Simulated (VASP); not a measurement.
# Mg2Si in VASP: notebook, part 2 of 2

VASP 6.6.1. Earlier steps stand in the parts before.

## (3) Relaxation of the atoms, PBE

File INCAR:

```
PREC = Accurate
ENCUT = 520
EDIFF = 1E-6
ISMEAR = 0
SIGMA = 0.03
LREAL = F
LASPH = T
NELM = 120
ALGO = Fast
ISIF = 2
LWAVE = F
LCHARG = F
LDIPOL = T
IDIPOL = 3
DIPOL = 0.5 0.5 0.500
GGA = PE
IBRION = 2
NSW = 90
EDIFFG = -0.01
KPAR = 2
```

File KPOINTS:

```
regular mesh
0
Gamma
  7 7 1
```

File POSCAR:

```
Mg2Si
1.0
    4.4967607000      0.0000000000      0.0000000000
   -2.2483804000      3.8943090000      0.0000000000
    0.0000000000      0.0000000000     31.1789060600
Mg Si
6 3
Direct
    0.0000000000      0.0000000000      0.3528026300
    0.3333330000      0.6666670000      0.4116815800
    0.6666670000      0.3333330000      0.4705605300
    0.0000000000      0.0000000000      0.5294394700
    0.3333330000      0.6666670000      0.5883184200
    0.6666670000      0.3333330000      0.6471973700
    0.6666670000      0.3333330000      0.3822404900
    0.3333330000      0.6666670000      0.5000016100
    0.0000000000      0.0000000000      0.6177595100
```

Potentials or basis: VASP PAW PBE potentials, release 64 (Mg, Si).

Started as:

```sh
$ cat potpaw_PBE.64/Mg/POTCAR potpaw_PBE.64/Si/POTCAR > POTCAR
$ mpirun -np 2 vasp_std > vasp.out
```

OUTCAR:

```text
PREC = Accurate
   ENCUT = 520
   EDIFF = 1E-6
   ISMEAR = 0
   LREAL = F
   LASPH = T
   NELM = 120
   ISIF = 2
   GGA = PE
   IBRION = 2
   NSW = 90
   EDIFFG = -0.01

 ion  position               nearest neighbor table
   1  0.000  0.000  0.353-   7 2.75   7 2.75   7 2.75   2 3.18   2 3.18   2 3.18
   2  0.333  0.667  0.412-   7 2.75   7 2.75   7 2.75   8 2.75   3 3.18   3 3.18   1 3.18   1 3.18
                             1 3.18   3 3.18
   3  0.667  0.333  0.471-   8 2.75   8 2.75   8 2.75   7 2.75   4 3.18   2 3.18   2 3.18   4 3.18
                             4 3.18   2 3.18
   4  0.000  0.000  0.529-   8 2.75   8 2.75   8 2.75   9 2.75   3 3.18   5 3.18   3 3.18   3 3.18
                             5 3.18   5 3.18
   5  0.333  0.667  0.588-   8 2.75   9 2.75   9 2.75   9 2.75   6 3.18   6 3.18   4 3.18   4 3.18
                             4 3.18   6 3.18
   6  0.667  0.333  0.647-   9 2.75   9 2.75   9 2.75   5 3.18   5 3.18   5 3.18
   7  0.667  0.333  0.382-   1 2.75   1 2.75   1 2.75   2 2.75   2 2.75   2 2.75   3 2.75
   8  0.333  0.667  0.500-   5 2.75   4 2.75   4 2.75   4 2.75   3 2.75   3 2.75   3 2.75   2 2.75

   9  0.000  0.000  0.618-   6 2.75   6 2.75   6 2.75   5 2.75   5 2.75   5 2.75   4 2.75

  LATTYP: Found a hexagonal cell.
 ALAT       =     4.4967607000
 C/A-ratio  =     6.9336369311

  Lattice vectors:

 A1 = (   4.4967607000,   0.0000000000,   0.0000000000)
 A2 = (  -2.2483804000,   3.8943090000,   0.0000000000)
 A3 = (   0.0000000000,   0.0000000000,  31.1789060600)

Analysis of symmetry for initial positions (statically):
=====================================================================
 Subroutine PRICEL returns:
 Original cell was already a primitive cell.

 Routine SETGRP: Setting up the symmetry group for a
 hexagonal supercell.

 Subroutine GETGRP returns: Found 12 space group operations
 (whereof  6 operations were pure point group operations)
 out of a pool of 24 trial point group operations.

The static configuration has the point symmetry C_3v.
 The point group associated with its full space group is D_3d.

Analysis of symmetry for dynamics (positions and initial velocities):
=====================================================================
 Subroutine PRICEL returns:
 Original cell was already a primitive cell.

 Routine SETGRP: Setting up the symmetry group for a
 hexagonal supercell.

 Subroutine GETGRP returns: Found 12 space group operations
 (whereof  6 operations were pure point group operations)
 out of a pool of 24 trial point group operations.

The dynamic configuration has the point symmetry C_3v.
 The point group associated with its full space group is D_3d.

 Subroutine INISYM returns: Found 12 space group operations
 (whereof  6 operations are pure point group operations),
 and found     1 'primitive' translations

----------------------------------------------------------------------------------------

                                     Primitive cell

  volume of cell :     545.9980

  direct lattice vectors                    reciprocal lattice vectors
     4.496760700  0.000000000  0.000000000     0.222382303  0.128392485  0.000000000
    -2.248380400  3.894309000  0.000000000     0.000000000  0.256784965  0.000000000
[... 85 lines left out ...]
   NSW    =     90    number of steps for IOM
   IBRION =      2    ionic relax: 0-MD 1-quasi-New 2-CG
   NFREE  =      1    steps in history (QN), initial steepest desc. (CG)
   ISIF   =      2    stress and relaxation
   ISYM   =      2    0-nonsym 1-usesym 2-fastsym
   POTIM  = 0.5000    time-step for ionic-motion
   TEBEG  =    0.0;   TEEND  =   0.0 temperature during run
   PSTRESS=    0.0 pullay stress
   NELECT =      24.0000    total number of electrons
   NUPDOWN=      -1.0000    fix difference up-down
   EMIN   =  10.00;   EMAX   =-10.00  energy-range for DOS
   EFERMI =   0.00;   METHOD = LEGACY
   ISMEAR =     0;   SIGMA  =   0.03  broadening in eV -4-tet -1-fermi 0-gaus
   EFERMI_NEDOS =   21; number of points for ismear=-14 and -15
   IALGO  =     68    algorithm
   IMIX   =      4    mixing-type and parameters
     AMIX     =   0.40;   BMIX     =  1.00
     AMIX_MAG =   1.60;   BMIX_MAG =  1.00
  volume/ion in A,a.u.               =      60.67       409.40
  Fermi-wavevector in a.u.,A,eV,Ry     =   0.577761  1.091810  4.541731  0.333808
  Thomas-Fermi vector in A             =   1.620795
   LORBIT       =      0    0 simple, 1 ext, 2 COOP (PROOUT), +10 PAW based schemes
   GGA     = PE    functional components
   LHFCALC =     F    Hartree Fock is set to
   AEXX    =    0.0000 exact exchange contribution
   IVDW    =     0    specifies the selected vdW correction
   LEPSILON=     F    determine dielectric tensor
   LRPA    =     F    only Hartree local field effects (RPA)
 conjugate gradient relaxation of ions
 non-spin polarized calculation
 RMM-DIIS sequential band-by-band and
 Gauss-broadening in eV      SIGMA  =   0.03
  energy-cutoff  :      520.00
  volume of cell :      546.00
 maximum number of plane-waves:     14773
 NGX is ok and might be reduce to    36
   NGX = 17   NGY = 17   NGZ =115

--------------------------------------- Ionic step        1  -------------------------------------------

 number of electron      23.9999999 magnetization

 Free energy of the ion-electron system (eV)
  ---------------------------------------------------
  ext. energy  EPLUGINS =         0.00000000
  ---------------------------------------------------
  free energy    TOTEN  =       -25.29495431 eV

  energy without entropy =      -25.29495431  energy(sigma->0) =      -25.29495431

------------------------ aborting loop because EDIFF is reached ----------------------------------------

  FORCE on cell =-STRESS in cart. coord.  units (eV):
  Direction    XX          YY          ZZ          XY          YZ          ZX
  --------------------------------------------------------------------------------------
  -------------------------------------------------------------------------------------
  Total       -2.1025899     -2.1025899     -1.0074201      0.0000000      0.0000000      0.0000000
  in kB       -6.1698427     -6.1698427     -2.9561749      0.0000001      0.0000000      0.0000000
  external PRESSURE =      -5.0986201 kB  Pullay stress =       0.0000000 kB
[... 110 lines left out ...]
  FREE ENERGIE OF THE ION-ELECTRON SYSTEM (eV)
  ---------------------------------------------------
  free  energy   TOTEN  =       -25.4142502296 eV

  energy  without entropy=      -25.4142502296  energy(sigma->0) =      -25.41425023

[... ionic steps 4 to 8 ...]

--------------------------------------- Ionic step        9  -------------------------------------------

 number of electron      23.9999999 magnetization

------------------------ aborting loop because EDIFF is reached ----------------------------------------
[... 81 lines left out ...]
--------------------------------------- Ionic step       11  -------------------------------------------

 number of electron      23.9999999 magnetization

 dipolmoment           0.000000      0.000000     -0.000212 electrons x Angstroem

 Free energy of the ion-electron system (eV)
  ---------------------------------------------------
  ext. energy  EPLUGINS =         0.00000000
  ---------------------------------------------------
  free energy    TOTEN  =       -25.43110986 eV

  energy without entropy =      -25.43110986  energy(sigma->0) =      -25.43110986

 E-fermi :  -0.7454     XC(G=0):  -3.5918

 val. band max:       -0.9127267183   @ k =   0.0000   0.0000   0.0000
 cond. band min:      -0.3008078576   @ k =   0.4286   0.0000   0.0000
 fundamental gap:      0.6119188607
 Fermi energy:        -0.7453589625

 k-point     1 :       0.0000    0.0000    0.0000
  band No.  band energies     occupation
      1      -9.6959      2.00000
      2      -9.2354      2.00000
      3      -8.6822      2.00000
      4      -4.8583      2.00000
      5      -3.3538      2.00000
      6      -1.8695      2.00000
[... 139 lines left out ...]
      6      -4.4930      2.00000
[... 9 lines left out ...]
     16       1.5385      0.00000
     17       2.4853      0.00000

------------------------ aborting loop because EDIFF is reached ----------------------------------------

 vacuum level on the upper side and lower side of the slab       (xc-potential included)        -0.169        -0.167

  FORCE on cell =-STRESS in cart. coord.  units (eV):
  Direction    XX          YY          ZZ          XY          YZ          ZX
  --------------------------------------------------------------------------------------
  -------------------------------------------------------------------------------------
  Total       -1.0568483     -1.0568483     -0.0079128      0.0000000      0.0000000     -0.0000000
  in kB       -3.1012171     -3.1012171     -0.0232194      0.0000000      0.0000000     -0.0000000
  external PRESSURE =      -2.0752179 kB  Pullay stress =       0.0000000 kB
[... 24 lines left out ...]
  FREE ENERGIE OF THE ION-ELECTRON SYSTEM (eV)
  ---------------------------------------------------
  free  energy   TOTEN  =       -25.4311098621 eV

  energy  without entropy=      -25.4311098621  energy(sigma->0) =      -25.43110986

 reached required accuracy - stopping structural energy minimisation

 vacuum level on the upper side and lower side of the slab         2.265         2.266
```

Wall time 8.6 min (2 MPI ranks of Intel Xeon Platinum 8488C (Sapphire Rapids), shared host); peak memory 0.72 GiB.

What came out:

- Free energy: -25.4311 eV
- Energy gained by relaxing: 15.1 meV/atom
- Ionic steps: 11
- Largest force after relaxing: 0.004 eV/Å
- Band gap on the k mesh: 0.61 eV, indirect (least direct gap 1.32 eV)

Forces in eV/Å, atoms in the order of the input:
```
Mg   0.000  0.000  0.001
Mg   0.000  0.000 -0.004
Mg   0.000  0.000  0.004
Mg   0.000  0.000 -0.004
Mg   0.000  0.000  0.004
Mg   0.000  0.000 -0.001
Si   0.000  0.000  0.000
Si   0.000  0.000  0.000
Si   0.000  0.000  0.000
```

Step by step:
| step | energy change (eV) | largest force (eV/Å) | pressure (GPa) |
| --- | --- | --- | --- |
| 1 | 0.0000 | 0.5680 | -0.51 |
| 2 | -0.0499 | 0.4539 | -0.49 |
| 3 | -0.1193 | 0.1687 | -0.42 |
| 4 | -0.1202 | 0.1814 | -0.41 |
| 5 | -0.1267 | 0.0915 | -0.39 |
| 6 | -0.1303 | 0.0698 | -0.35 |
| 7 | -0.1319 | 0.0439 | -0.34 |
| 8 | -0.1342 | 0.0387 | -0.29 |
| 9 | -0.1344 | 0.0502 | -0.27 |
| 10 | -0.1358 | 0.0242 | -0.24 |
| 11 | -0.1362 | 0.0043 | -0.21 |

Final structure:
```
Mg Si
1.0
     4.49676    0.00000    0.00000
    -2.24838    3.89431    0.00000
     0.00000    0.00000   31.17891
Mg Si
6 3
Direct
  0.00000 0.00000 0.35899
  0.33333 0.66667 0.41239
  0.66667 0.33333 0.47000
  0.00000 0.00000 0.53000
  0.33333 0.66667 0.58761
  0.66667 0.33333 0.64101
  0.66667 0.33333 0.38023
  0.33333 0.66667 0.50000
  0.00000 0.00000 0.61977
```

Levels at points of the mesh, in eV from the valence-band top:
```tsv
k point	band 10	band 11	band 12	band 13	band 14	band 15
(0.00, 0.00, 0.00)	-0.27	0.00	0.00	1.32	1.60	1.99
```
